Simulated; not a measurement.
# AcP (antiNiAs structure)

Level of theory: DFT, PBE, scalar-relativistic, no spin polarisation; plane waves to 600 eV with PAW datasets, 10×10×6 k-mesh, Gaussian smearing of 0.05 eV. The datasets are the program's generated set soft_2.

```
Ac P
1.0
     4.32702    0.00000    0.00000
    -2.16351    3.74731    0.00000
     0.00000    0.00000    7.55469
Ac P
2 2
Cartesian
  0.0000 2.4982 1.8887
  2.1635 1.2491 5.6660
  0.0000 0.0000 0.0000
  0.0000 0.0000 3.7773
```

The structure was built from a prototype; whether the compound forms in it isn't claimed.

The geometry was relaxed with PBE and stays fixed; the gap of the first row includes a band path, the others are on their meshes. A negative pressure means that the level wants a smaller cell.

```
level   k-mesh  gap (eV)  P (GPa)  f electrons (Löwdin)  rough cost (core-min)
  PBE  10×10×6     metal      0.0                  0.45                      –
```

Q: Give the gap and the pressure for LDA (10×10×6).

A: Gap zero (metallic), pressure -3.6 GPa; cost roughly 27 core-seconds.

Q: What do the gap and the pressure become under PBEsol (10×10×6)?

A: Gap zero (metallic), pressure -2.3 GPa; cost about 27 core-seconds.

Q: Give the gap and the pressure for PBE with spin–orbit coupling (10×10×6).

A: Gap zero (metallic), pressure -0.3 GPa; cost about 4 core-minutes.

Q: Give the gap and the pressure for r²SCAN (10×10×6).

A: Gap zero (metallic), pressure 0.6 GPa; cost about 60 core-seconds.

**Why the levels differ.**

To first order a pressure P at this geometry moves the equilibrium volume by ΔV/V ≈ P/B0, with B0 = 64 GPa from PBE's equation of state: PBE with spin–orbit coupling −0.27/63.9 = −0.4 %, about 30.5 Å³/atom; r²SCAN 0.55/63.9 = +0.9 %, about 30.9 Å³/atom; PBEsol −2.34/63.9 = −3.7 %, about 29.5 Å³/atom; LDA −3.57/63.9 = −5.6 %, about 28.9 Å³/atom (from 30.62). These are estimates, not relaxations.

The pressures rise from LDA over PBEsol to PBE. The gradient terms favour an uneven density and so weaken the binding; PBEsol's are smaller than PBE's, and LDA has none.

Pressures are a third of the stress tensor's trace; costs are rough, on shared cores (Arm Neoverse V1).
